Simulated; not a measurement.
The computed numbers are results of r²SCAN, scalar-relativistic (collinear spin) in a plane-wave PAW code at 500 eV, Γ-centred 10×10×8 mesh, 0.05 eV Gaussian smearing. The datasets are the program's generated set soft_2.

A compound XNi has these computed properties.

| Property | Result |
| --- | --- |
| Space group | Cmcm (No. 63) |
| Conventional cell | a = 3.780 Å, b = 10.374 Å, c = 4.155 Å, α = 90.00°, β = 90.00°, γ = 90.00° |
| Volume | 20.37 Å³/atom |
| Band gap | zero (metallic) |
| Density of states at the Fermi level | 0.68 states/(eV·atom) |
| Magnetic state | ferromagnetic (the only order tried) |
| Site spin moments | X 7.16; Ni -0.16 μB |
| Spin moment of the cell | 14.91 μB |
| Bader charges | X 1.27; Ni -1.27 e |
| f electrons (orthogonalised atomic orbitals) | X 7.05 |
| Formation energy from the elements (0 K, uncorrected) | -0.32 eV/atom |

Sites: X on 4c, Ni on 4c.

Q: Which element is X?
A. Sm
B. Tb
C. Gd
D. Dy

A: C. X is Gd, so the compound is GdNi.

The start was a prototype's sites filled with these elements; the Crystallography Open Database holds the compound in this structure.

Without a U the 4f levels of Gd lie too near the Fermi level, so their share of the states there, and what hangs on it, is overstated. Spin–orbit coupling, which matters for such heavy elements, is left out. The run wasn't fully tested for a lower electronic state. Site moments are of spin, integrated over atomic spheres.

The run behind this (4 atoms in its input, 2 SCF iterations) took 2.9 min on 4 threads of Arm Neoverse V2, with a peak memory of 2.9 GiB. Command: `dft run input.yaml --threads 4 --pin off --max-ram 7168MiB --backend cpu --events-out ev --progress --plain --runs-dir out`. The host was shared, so the time is rough. The program was a development build.
